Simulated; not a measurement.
ZrTiO₄ on the sites of tetragonal HfO2 (no longer in that coordination), 12 atoms and 96 valence electrons in a cell of about 130 Å³, was run 8 times, each time on 1 × NVIDIA H100 80GB HBM3 with 2 threads of AMD EPYC 7R13 Processor (Zen 3) (shared host). The times are single readings and vary with the host's load.

```csv
run,k mesh,irreducible k,cutoff (eV),plane waves,bands,SCF iterations,wall time,peak host memory (GiB)
"relaxation, PBE",4×6×4,40,420,2639,60,327,3 min,1.3
"relaxation, r2SCAN",4×6×4,40,500,3311,60,77,?,?
"bands, PBE",6×8×4,70,420,2565,55,8,?,?
"single point, r2SCAN",6×8×4,70,500,3311,55,9,?,?
"single point, HSE06",4×4×2,18,420,2565,55,23,46 s,2.7
"single point, PBE+SOC",6×8×4,70,420,2565,110,12,38 s,1.4
"field response, r2SCAN",4×6×4,52,500,3311,60,19,?,?
"single point, PBE0",4×4×2,18,420,2565,55,23,120 s,2.7
```

Task: What time and memory did the runs marked ? need?

Result:
```json
{"run": "field response, r2SCAN", "wall time": "2.1 min", "peak host memory (GiB)": "3.7"}
{"run": "relaxation, r2SCAN", "wall time": "52 s", "peak host memory (GiB)": "1.3"}
{"run": "single point, r2SCAN", "wall time": "4.9 s", "peak host memory (GiB)": "1.3"}
{"run": "bands, PBE", "wall time": "15 s", "peak host memory (GiB)": "1.2"}
```

Only the levels marked +SOC include spin-orbit coupling.
